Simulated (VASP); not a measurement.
# SnTe2 (R3m) in VASP: notebook, part 2 of 2

VASP 6.6.1.

## (3) Single point, LDA

The input, INCAR:

```
SYSTEM = SnTe2
ALGO     = Fast           ! electronic algorithm
EDIFF    = 1E-7           ! SCF threshold, eV
ENCUT    = 520            ! plane-wave cutoff, eV
GGA      = CA             ! functional
ISIF     = 2              ! what is computed and relaxed
ISMEAR   = -1             ! smearing method
LASPH    = .TRUE.         ! aspherical terms in the spheres
LCHARG   = .FALSE.        ! write CHGCAR
LREAL    = .FALSE.        ! projectors in reciprocal space
LWAVE    = .FALSE.        ! write WAVECAR
NBANDS   = 20             ! bands
NELM     = 100            ! most SCF steps
PREC     = Accurate       ! precision mode
SIGMA    = 0.02           ! smearing width, eV
```

The input, KPOINTS:

```
k-points
0
G
  6 6 6
  0 0 0
```

The input, POSCAR:

```
SnTe2
1.0
    2.0775601599      1.1994799176      6.1992354686
   -2.0775601599      1.1994799176      6.1992354686
    0.0000000000     -2.3989598352      6.1992354686
Sn Te
1 2
Direct
   -0.0010738712     -0.0010738712     -0.0010738712
    0.4360168981      0.4360168981      0.4360168981
    0.2317236398      0.2317236398      0.2317236398
```

Potentials or basis: VASP PAW LDA potentials, release 64 (Sn_d, Te).

Command:

```bash
cat potpaw_LDA.64/Sn_d/POTCAR potpaw_LDA.64/Te/POTCAR > POTCAR
mpirun -np 1 vasp_std > vasp.out
```

OUTCAR:

```text
SYSTEM = SnTe2
   EDIFF = 1E-7
   ENCUT = 520
   GGA = CA
   ISIF = 2
   ISMEAR = -1
   LASPH = .TRUE.
   LREAL = .FALSE.
   NELM = 100
   PREC = Accurate

 ion  position               nearest neighbor table
   1  0.999  0.999  0.999-   3 3.04   3 3.04   3 3.04   2 3.08   2 3.08   2 3.08
   2  0.436  0.436  0.436-   1 3.08   1 3.08   1 3.08   3 3.39   3 3.39   3 3.39
   3  0.232  0.232  0.232-   1 3.04   1 3.04   1 3.04   2 3.39   2 3.39   2 3.39

  LATTYP: Found a trigonal (rhomboedric) cell.
 ALAT       =     6.6472196207
 COS(alpha) =     0.8046303237

  Lattice vectors:

 A1 = (   2.0775601599,   1.1994799176,   6.1992354686)
 A2 = (  -2.0775601599,   1.1994799176,   6.1992354686)
 A3 = (   0.0000000000,  -2.3989598352,   6.1992354686)

Analysis of symmetry for initial positions (statically):
=====================================================================
 Subroutine PRICEL returns:
 Original cell was already a primitive cell.

 Routine SETGRP: Setting up the symmetry group for a
 trigonal (rhombohedral) supercell.

[... 162 lines left out ...]
  ---------------------------------------------------
  ext. energy  EPLUGINS =         0.00000000
  ---------------------------------------------------
  free energy    TOTEN  =       -12.15416739 eV

  energy without entropy =      -12.15157657  energy(sigma->0) =      -12.15287198

 E-fermi :   6.5003     XC(G=0):  -9.7820

 val. band max:        6.4763241509   @ k =   0.5000   0.3333   0.1667
 cond. band min:       6.5064024884   @ k =   0.3333   0.3333   0.3333
 fundamental gap:      0.0300783376
 Fermi energy:         6.5002772558

 k-point     1 :       0.0000    0.0000    0.0000
  band No.  band energies     occupation
      1     -14.9589      2.00000
      2     -14.9589      2.00000
      3     -14.9391      2.00000
      4     -14.9391      2.00000
      5     -14.9335      2.00000
      6      -6.4047      2.00000
[... 541 lines left out ...]
     19      13.4324      0.00000
     20      14.1907      0.00000

 [... further k-points ...]
[... 5 lines left out ...]
  --------------------------------------------------------------------------------------
  -------------------------------------------------------------------------------------
  Total       -1.0443812     -1.0443812     -1.2728044      0.0000000      0.0000000      0.0000000
  in kB      -18.0523471    -18.0523471    -22.0006888      0.0000000      0.0000000      0.0000000
  external PRESSURE =     -19.3684610 kB  Pullay stress =       0.0000000 kB

 VOLUME and BASIS-vectors are now :
 -----------------------------------------------------------------------------
  energy-cutoff  :      520.00
  volume of cell :       92.69
      direct lattice vectors                 reciprocal lattice vectors
     2.077560160  1.199479918  6.199235469     0.240666918  0.138949110  0.053770071
    -2.077560160  1.199479918  6.199235469    -0.240666918  0.138949110  0.053770071
     0.000000000 -2.398959835  6.199235469     0.000000000 -0.277898219  0.053770071

 POSITION                                       TOTAL-FORCE (eV/Angst)
 -----------------------------------------------------------------------------------
      0.00000      0.00000     18.57773         0.000000      0.000000      0.014328
      0.00000      0.00000      8.10891         0.000000      0.000000      0.177240
      0.00000      0.00000      4.30953         0.000000     -0.000000     -0.191568
 -----------------------------------------------------------------------------------
    total drift:                                0.000000     -0.000000     -0.001496

  FREE ENERGIE OF THE ION-ELECTRON SYSTEM (eV)
  ---------------------------------------------------
  free  energy   TOTEN  =       -12.1541673939 eV

  energy  without entropy=      -12.1515765702  energy(sigma->0) =      -12.15287198
```

OSZICAR:

```text
N       E                     dE             d eps       ncg     rms          rms(c)
DAV:   1     0.182324306548E+03    0.18232E+03   -0.11679E+04  1292   0.138E+03
DAV:   2     0.835099549075E+01   -0.17397E+03   -0.16815E+03  1316   0.340E+02
DAV:   3    -0.114167064569E+02   -0.19768E+02   -0.19378E+02  1632   0.105E+02
DAV:   4    -0.121759046880E+02   -0.75920E+00   -0.75746E+00  1496   0.208E+01
DAV:   5    -0.122051866331E+02   -0.29282E-01   -0.29279E-01  1820   0.437E+00    0.780E+00
RMM:   6    -0.121652743658E+02    0.39912E-01   -0.38712E-02  1612   0.165E+00    0.477E+00
RMM:   7    -0.121547079536E+02    0.10566E-01   -0.30012E-02  1550   0.103E+00    0.228E-01
RMM:   8    -0.121541383857E+02    0.56957E-03   -0.32383E-03  1760   0.595E-01    0.135E-01
RMM:   9    -0.121541478910E+02   -0.95053E-05   -0.11053E-03  1809   0.269E-01    0.838E-02
RMM:  10    -0.121541631846E+02   -0.15294E-04   -0.24088E-04  2004   0.146E-01    0.356E-02
RMM:  11    -0.121541656547E+02   -0.24701E-05   -0.68864E-05  1951   0.806E-02    0.115E-02
RMM:  12    -0.121541671700E+02   -0.15153E-05   -0.22924E-05  2038   0.362E-02    0.135E-02
RMM:  13    -0.121541673813E+02   -0.21128E-06   -0.27453E-06  2119   0.122E-02    0.137E-02
RMM:  14    -0.121541673939E+02   -0.12556E-07   -0.25408E-07  1069   0.441E-03
   1 F= -.12154167E+02 E0= -.12152872E+02  d E =-.259082E-02
```

Wall time 2.5 min (1 thread of Intel Xeon Platinum 8259CL at 2.50GHz (Skylake/Cascade Lake), shared host); peak memory 0.29 GiB.

Results:

| Property | Result |
| --- | --- |
| Free energy | -12.1542 eV |
| Pressure | -1.9 GPa |
| Largest force | 0.192 eV/Å |
| Band gap on the k mesh | none (metal or under the smearing width) |

Forces in eV/Å, atoms in the order of the input:
```
Sn   0.000  0.000  0.014
Te   0.000  0.000  0.177
Te   0.000  0.000 -0.192
```

Levels at points of the mesh, in eV from the Fermi level:
```csv
k point,band 11,band 12,band 13,band 14,band 15,band 16
"(0.00, 0.00, 0.00)",-0.85,-0.78,-0.78,-0.48,2.74,2.74
"(0.50, 0.00, 0.00)",-2.38,-2.01,-1.89,0.34,1.34,3.63
"(0.50, 0.50, 0.00)",-2.91,-2.11,-0.13,0.53,2.25,2.51
"(0.50, 0.50, 0.50)",-1.48,0.18,0.18,1.34,2.40,2.40
```

The run has no spin-orbit coupling, so splittings on Te are missing.
